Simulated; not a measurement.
# Two states of Ti₂CuSb₂P

```yaml
crystal:
  lattice:
    - [3.87579, -0.00179, 0.00803]
    - [-0.00179, 3.89030, 0.00276]
    - [0.01768, 0.00609, 8.55085]
  atoms:
    - { symbol: Sb, position: [0.03258, 0.52371, 0.37321] }
    - { symbol: Sb, position: [0.53154, 0.03484, 0.61205] }
    - { symbol: Ti, position: [0.01109, 0.50795, 0.71370] }
    - { symbol: Ti, position: [0.48940, 0.96679, 0.28241] }
    - { symbol: P, position: [0.44484, 0.50484, 0.00768] }
    - { symbol: Cu, position: [0.97016, 0.01146, 0.98824] }
```

Level: PBE, with U_eff = 6.13 eV on Cu d, U_eff = 1.73 eV on Ti d (all-electron-ortho-atomic projectors); 420 eV; 5×5×2 (shifted by 0.5, 0, 0 steps) mesh; fermi-dirac occupations (width 0.017 eV); the program, fixed geometry.

State A: Ti3 up (collinear spin). State B: no moments (no spin polarisation).

Problem. Compare the two self-consistent states.

Solution. State A is lower by 11.6 meV an atom at zero smearing.

```json
{"state": "A", "free energy (meV/atom)": "0.0", "largest moment in a small sphere (μB)": "0.81", "net moment (μB/cell)": "0.95", "gap on mesh (eV)": "metal", "pressure (GPa)": "-5.8", "largest force (eV/Å)": "2.71"}
{"state": "B", "free energy (meV/atom)": "11.3", "largest moment in a small sphere (μB)": "0.00", "net moment (μB/cell)": "0.00", "gap on mesh (eV)": "metal", "pressure (GPa)": "-6.4", "largest force (eV/Å)": "2.79"}
```

Origin: a cell with a point defect, so it need not be a known compound. Caveats: the k mesh is coarse if the cell is a metal; atoms or cell far from equilibrium.

Of two timed runs behind this (inputs of 6 atoms), the shorter took 31 s of wall time and the longer 2 min, on one thread (processor not recorded). The program was a development build.
